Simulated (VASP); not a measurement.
# MgZn7O8 (Cm) in VASP: single point with PBE

Aim: the single point of MgZn7O8 with PBE.

Program: VASP 6.6.1. These are calculated values, not measurements. Logs are shortened: lines on timing, memory, paths and dates and some standing lists are left out, and cuts for length are marked.

**1. The structure**

It takes space group Cm (No. 8, monoclinic). The conventional cell has a = 10.384 Å, b = 6.508 Å, c = 7.663 Å, α = 90.00°, β = 132.65°, γ = 90.00°. Mg (site symmetry m) is surrounded by 4 O at 1.98 Å. Zn (site symmetry 1) has 4 O at 1.98 Å as nearest neighbours. Zn (site symmetry m) has 4 O at 1.98 Å as nearest neighbours. Zn (site symmetry 1) is surrounded by 4 O at 1.98 Å. Around Zn (site symmetry m) lie 4 O at 1.98 Å. Zn (site symmetry m) is surrounded by 4 O at 1.98 Å. Around O (site symmetry m) lie 3 Zn at 1.98 Å and 1 Mg at 1.98 Å. Around O (site symmetry m) lie 4 Zn at 1.98 Å.

The cell comes from a database or a generator and needn't be the stable form of this composition.

**2. Single point, PBE**

INCAR

```
PREC = Accurate
ENCUT = 520
EDIFF = 1E-6
ISMEAR = 0
SIGMA = 0.1
LREAL = Auto
LASPH = True
NELM = 100
ALGO = Fast
ISIF = 2
LWAVE = False
LCHARG = True
GGA = PE
LELF = True
LVHAR = True
NBANDS = 81
```

KPOINTS

```
regular mesh
0
Gamma
  4 4 4
```

POSCAR

```
MgZn7O8
1.0
    3.2537500000      0.0000000000      5.1918750000
    3.2537500000      0.0000000000     -5.1918750000
   -3.2537500000      5.6356603151      0.0000000000
Mg Zn O
1 7 8
Direct
    0.1666666700      0.1666666700      0.3333333300
    0.1666666700      0.1666666700      0.8333333300
    0.6666666700      0.6666666700      0.3333333300
    0.6666666700      0.6666666700      0.8333333300
    0.0833333300      0.5833333300      0.1666666700
    0.5833333300      0.0833333300      0.1666666700
    0.0833333300      0.5833333300      0.6666666700
    0.5833333300      0.0833333300      0.6666666700
    0.3576666700      0.9756666700      0.3333333300
    0.8576666700      0.4756666700      0.3333333300
    0.3576666700      0.9756666700      0.8333333300
    0.8576666700      0.4756666700      0.8333333300
    0.2743333300      0.3923333300      0.1666666700
    0.2743333300      0.3923333300      0.6666666700
    0.7743333300      0.8923333300      0.1666666700
    0.7743333300      0.8923333300      0.6666666700
```

Potentials or basis: VASP PAW PBE potentials, release 64 (Mg, Zn, O).

The run is started by

```sh
> cat potpaw_PBE.64/Mg/POTCAR potpaw_PBE.64/Zn/POTCAR potpaw_PBE.64/O/POTCAR > POTCAR
> mpirun -np 1 vasp_std > vasp.out
```

OUTCAR:

```text
PREC = Accurate
   ENCUT = 520
   EDIFF = 1E-6
   ISMEAR = 0
   LREAL = Auto
   LASPH = True
   NELM = 100
   ISIF = 2
   GGA = PE

 ion  position               nearest neighbor table
   1  0.167  0.167  0.333-  13 1.98  14 1.98  15 1.98   9 1.98   5 3.20   6 3.20   7 3.20   8 3.20
                             5 3.20   6 3.20   2 3.25   2 3.25   4 3.25   4 3.25   3 3.25   3 3.25
   2  0.167  0.167  0.833-  14 1.98  13 1.98  16 1.98  11 1.98   1 3.25   1 3.25
   3  0.667  0.667  0.333-  15 1.98  16 1.98  13 1.98  10 1.98   1 3.25   1 3.25
   4  0.667  0.667  0.833-  16 1.98  15 1.98  14 1.98  12 1.98   1 3.25   1 3.25
   5  0.083  0.583  0.167-  10 1.98  12 1.98   9 1.98  13 1.98   1 3.20   1 3.20
   6  0.583  0.083  0.167-   9 1.98  11 1.98  10 1.98  15 1.98   1 3.20   1 3.20
   7  0.083  0.583  0.667-  12 1.98  10 1.98  11 1.98  14 1.98   1 3.20
   8  0.583  0.083  0.667-  11 1.98   9 1.98  12 1.98  16 1.98   1 3.20
   9  0.358  0.976  0.333-   6 1.98   8 1.98   5 1.98   1 1.98
  10  0.858  0.476  0.333-   5 1.98   7 1.98   6 1.98   3 1.98
  11  0.358  0.976  0.833-   8 1.98   6 1.98   7 1.98   2 1.98
  12  0.858  0.476  0.833-   7 1.98   5 1.98   8 1.98   4 1.98
  13  0.274  0.392  0.167-   1 1.98   2 1.98   3 1.98   5 1.98
  14  0.274  0.392  0.667-   2 1.98   1 1.98   4 1.98   7 1.98
  15  0.774  0.892  0.167-   3 1.98   4 1.98   1 1.98   6 1.98
  16  0.774  0.892  0.667-   4 1.98   3 1.98   2 1.98   8 1.98

  LATTYP: Found a face centered orthorhombic cell.
 ALAT       =     6.5075000000
 B/A-ratio  =     1.5956588552
 C/A-ratio  =     1.7320508076

  Lattice vectors:

 A1 = (   0.0000000000,   5.6356603151,  -5.1918750000)
 A2 = (   3.2537500000,   5.6356603151,   0.0000000000)
 A3 = (   3.2537500000,   0.0000000000,  -5.1918750000)

Analysis of symmetry for initial positions (statically):
=====================================================================
 Subroutine PRICEL returns:
 Original cell was already a primitive cell.

 Routine SETGRP: Setting up the symmetry group for a
 face centered orthorhombic supercell.

 Subroutine GETGRP returns: Found  2 space group operations
 (whereof  2 operations were pure point group operations)
 out of a pool of  8 trial point group operations.

The static configuration has the point symmetry C_1h.

Analysis of symmetry for dynamics (positions and initial velocities):
=====================================================================
 Subroutine PRICEL returns:
 Original cell was already a primitive cell.

 Routine SETGRP: Setting up the symmetry group for a
 face centered orthorhombic supercell.

 Subroutine GETGRP returns: Found  2 space group operations
 (whereof  2 operations were pure point group operations)
 out of a pool of  8 trial point group operations.

The dynamic configuration has the point symmetry C_1h.

 Subroutine INISYM returns: Found  2 space group operations
 (whereof  2 operations are pure point group operations),
 and found     1 'primitive' translations

----------------------------------------------------------------------------------------

                                     Primitive cell

  volume of cell :     190.4071

  direct lattice vectors                    reciprocal lattice vectors
     3.253750000  0.000000000  5.191875000     0.153668844  0.088720748  0.096304322
     3.253750000  0.000000000 -5.191875000     0.153668844  0.088720748 -0.096304322
    -3.253750000  5.635660315  0.000000000     0.000000000  0.177441496  0.000000000

  length of vectors
     6.127189819  6.127189819  6.507500000     0.201891077  0.201891077  0.177441496

  position of ions in fractional coordinates (direct lattice)
     0.166666670  0.166666670  0.333333330
     0.166666670  0.166666670  0.833333330
     0.666666670  0.666666670  0.333333330
     0.666666670  0.666666670  0.833333330
     0.083333330  0.583333330  0.166666670
     0.583333330  0.083333330  0.166666670
[... 8 lines left out ...]
     0.774333330  0.892333330  0.166666670
     0.774333330  0.892333330  0.666666670

  ion indices of the primitive-cell ions
   primitive index   ion index
                 1           1
                 2           2
                 3           3
                 4           4
                 5           5
                 6           6
[... 8 lines left out ...]
                15          15
                16          16

----------------------------------------------------------------------------------------

 KPOINTS: regular mesh

Automatic generation of k-mesh.
 Grid dimensions read from file:
 generate k-points for:    4    4    4

 Generating k-lattice:

  Cartesian coordinates                     Fractional coordinates (reciprocal lattice)
     0.038417211  0.022180187  0.024076080     0.250000000 -0.000000000  0.000000000
     0.038417211  0.022180187 -0.024076080    -0.000000000  0.250000000  0.000000000
     0.000000000  0.044360374  0.000000000     0.000000000  0.000000000  0.250000000

  Length of vectors
     0.050472769  0.050472769  0.044360374

  Shift w.r.t. Gamma in fractional coordinates (k-lattice)
     0.000000000  0.000000000  0.000000000

 Subroutine IBZKPT returns following result:
 ===========================================

 Found     24 irreducible k-points:

 Following reciprocal coordinates:
            Coordinates               Weight
  0.000000  0.000000  0.000000      1.000000
  0.250000 -0.000000  0.000000      4.000000
  0.000000 -0.250000 -0.000000      4.000000
  0.500000 -0.000000  0.000000      2.000000
 -0.000000  0.500000  0.000000      2.000000
  0.250000  0.250000  0.000000      4.000000
[... 16 lines left out ...]
 -0.250000  0.250000  0.500000      2.000000
  0.500000  0.500000  0.500000      1.000000
   k-points           NKPTS =     24   k-points in BZ     NKDIM =     24   number of bands    NBANDS=     81
   number of dos      NEDOS =    301   number of ions     NIONS =     16
   total plane-waves  NPLWV = 110592
   dimension x,y,z NGX =    48 NGY =   48 NGZ =   48
   dimension x,y,z NGXF=    96 NGYF=   96 NGZF=   96
   ions per type =               1   7   8
   NGX,Y,Z   is equivalent  to a cutoff of  13.02, 13.02, 12.26 a.u.
   NGXF,Y,Z  is equivalent  to a cutoff of  26.05, 26.05, 24.52 a.u.
 SYSTEM =  unknown system
   PREC   = accura    normal or accurate (medium, high low for compatibility)
   ISTART =      0    job   : 0-new  1-cont  2-samecut
   ICHARG =      2    charge: 1-file 2-atom 10-const
   ISPIN  =      1    spin polarized calculation?
   LNONCOLLINEAR =      F non collinear calculations
   LSORBIT =      F    spin-orbit coupling
   LASPH  =      T    aspherical Exc in radial PAW
   ENCUT  =  520.0 eV  38.22 Ry    6.18 a.u.  11.39 11.39 12.10*2*pi/ulx,y,z
   NELM   =    100;   NELMIN=  2; NELMDL= -5     # of ELM steps
   EDIFF  = 0.1E-05   stopping-criterion for ELM
   LREAL  =      T    real-space projection
   EDIFFG = 0.1E-04   stopping-criterion for IOM
   NSW    =      0    number of steps for IOM
   IBRION =     -1    ionic relax: 0-MD 1-quasi-New 2-CG
   NFREE  =      0    steps in history (QN), initial steepest desc. (CG)
   ISIF   =      2    stress and relaxation
   ISYM   =      2    0-nonsym 1-usesym 2-fastsym
   POTIM  = 0.5000    time-step for ionic-motion
   TEBEG  =    0.0;   TEEND  =   0.0 temperature during run
   PSTRESS=    0.0 pullay stress
   NELECT =     134.0000    total number of electrons
   NUPDOWN=      -1.0000    fix difference up-down
   EMIN   =  10.00;   EMAX   =-10.00  energy-range for DOS
   EFERMI =   0.00;   METHOD = LEGACY
   ISMEAR =     0;   SIGMA  =   0.10  broadening in eV -4-tet -1-fermi 0-gaus
   EFERMI_NEDOS =   21; number of points for ismear=-14 and -15
   IALGO  =     68    algorithm
   IMIX   =      4    mixing-type and parameters
     AMIX     =   0.40;   BMIX     =  1.00
     AMIX_MAG =   1.60;   BMIX_MAG =  1.00
  volume/ion in A,a.u.               =      11.90        80.31
  Fermi-wavevector in a.u.,A,eV,Ry     =   1.456181  2.751783 28.850652  2.120463
  Thomas-Fermi vector in A             =   2.573129
   LORBIT       =      0    0 simple, 1 ext, 2 COOP (PROOUT), +10 PAW based schemes
   GGA     = PE    functional components
   LHFCALC =     F    Hartree Fock is set to
   AEXX    =    0.0000 exact exchange contribution
   IVDW    =     0    specifies the selected vdW correction
   LEPSILON=     F    determine dielectric tensor
   LRPA    =     F    only Hartree local field effects (RPA)
 non-spin polarized calculation
 RMM-DIIS sequential band-by-band and
 Gauss-broadening in eV      SIGMA  =   0.10
  energy-cutoff  :      520.00
  volume of cell :      190.41
 maximum number of plane-waves:      5151
 NGX is ok and might be reduce to    48
   NGX = 23   NGY = 23   NGZ = 25

 number of electron     134.0000060 magnetization

 Free energy of the ion-electron system (eV)
  ---------------------------------------------------
  ext. energy  EPLUGINS =         0.00000000
  ---------------------------------------------------
  free energy    TOTEN  =       -74.18955128 eV

  energy without entropy =      -74.18955128  energy(sigma->0) =      -74.18955128

 E-fermi :   1.6826     XC(G=0): -10.7577

 val. band max:        1.2148567145   @ k =   0.0000   0.0000   0.0000
 cond. band min:       2.2888391416   @ k =   0.0000   0.0000   0.0000
 fundamental gap:      1.0739824271
 Fermi energy:         1.6825764748

 k-point     1 :       0.0000    0.0000    0.0000
  band No.  band energies     occupation
      1     -16.6827      2.00000
      2     -16.0496      2.00000
      3     -15.9697      2.00000
      4     -15.9569      2.00000
      5     -15.8787      2.00000
      6     -15.8079      2.00000
[... 71 lines left out ...]
     78       9.7192      0.00000
     79       9.7467      0.00000

 k-point     2 :       0.2500   -0.0000    0.0000
  band No.  band energies     occupation
      1     -16.5771      2.00000
      2     -16.0576      2.00000
      3     -16.0336      2.00000
      4     -15.9727      2.00000
      5     -15.8980      2.00000
      6     -15.8117      2.00000
[... 71 lines left out ...]
     78       9.7239      0.00000
     79       9.8691      0.00000
[... 1720 lines left out ...]
     78       9.9444      0.00000
     79       9.9867      0.00000

 k-point    24 :       0.5000    0.5000    0.5000
  band No.  band energies     occupation
      1     -16.1861      2.00000
      2     -16.1788      2.00000
      3     -16.1321      2.00000
      4     -16.0282      2.00000
      5     -15.9838      2.00000
      6     -15.9262      2.00000
[... 71 lines left out ...]
     78       9.8521      0.00000
     79      10.1506      0.00000
 [bands above 79 left out]

------------------------ aborting loop because EDIFF is reached ----------------------------------------

  FORCE on cell =-STRESS in cart. coord.  units (eV):
  Direction    XX          YY          ZZ          XY          YZ          ZX
  --------------------------------------------------------------------------------------
  -------------------------------------------------------------------------------------
  Total        6.1432444      6.0937853      7.1846147      0.0000000     -0.0003061      0.0000000
  in kB       51.6922173     51.2760446     60.4548092      0.0000000     -0.0025754      0.0000000
  external PRESSURE =      54.4743570 kB  Pullay stress =       0.0000000 kB

 VOLUME and BASIS-vectors are now :
 -----------------------------------------------------------------------------
  energy-cutoff  :      520.00
  volume of cell :      190.41
      direct lattice vectors                 reciprocal lattice vectors
     3.253750000  0.000000000  5.191875000     0.153668844  0.088720748  0.096304322
     3.253750000  0.000000000 -5.191875000     0.153668844  0.088720748 -0.096304322
    -3.253750000  5.635660315  0.000000000     0.000000000  0.177441496  0.000000000

 POSITION                                       TOTAL-FORCE (eV/Angst)
 -----------------------------------------------------------------------------------
      0.00000      1.87855      0.00000         0.000000     -0.001642     -0.012766
     -1.62687      4.69638      0.00000         0.094859      0.057019     -0.073312
      3.25375      1.87855      0.00000        -0.000000     -0.111625     -0.109231
      1.62688      4.69638      0.00000        -0.094859      0.057019     -0.073312
      1.62687      0.93928     -2.59594         0.102938     -0.015561      0.064895
      1.62687      0.93928      2.59594        -0.102938     -0.015561      0.064895
[... 8 lines left out ...]
      4.88062      0.93928     -0.61264         0.228788      0.128669      0.106257
      3.25375      3.75711     -0.61264         0.000000      0.002473      0.017590
 -----------------------------------------------------------------------------------
    total drift:                                0.000017      0.000101      0.004827

  FREE ENERGIE OF THE ION-ELECTRON SYSTEM (eV)
  ---------------------------------------------------
  free  energy   TOTEN  =       -74.1895512846 eV

  energy  without entropy=      -74.1895512846  energy(sigma->0) =      -74.18955128
```

Run time: 13 min. Hardware: 1 thread of Intel Xeon Platinum 8259CL at 2.50GHz (Skylake/Cascade Lake), shared host; peak memory 0.46 GiB.

What came out:

| Quantity | Value |
| --- | --- |
| Free energy | -74.1896 eV |
| Pressure | 5.4 GPa |
| Largest force | 0.300 eV/Å |
| Band gap on the k mesh | 1.07 eV, direct |

Forces in eV/Å, atoms in the order of the input:
```
Mg   0.000 -0.002 -0.013
Zn   0.095  0.057 -0.073
Zn   0.000 -0.112 -0.109
Zn  -0.095  0.057 -0.073
Zn   0.103 -0.016  0.065
Zn  -0.103 -0.016  0.065
Zn   0.000  0.075  0.051
Zn   0.000 -0.044  0.006
O    0.000  0.009 -0.300
O    0.000  0.012  0.060
O   -0.003 -0.009 -0.001
O    0.003 -0.009 -0.001
O   -0.229  0.129  0.106
O    0.000 -0.262  0.093
O    0.229  0.129  0.106
O    0.000  0.002  0.018
```
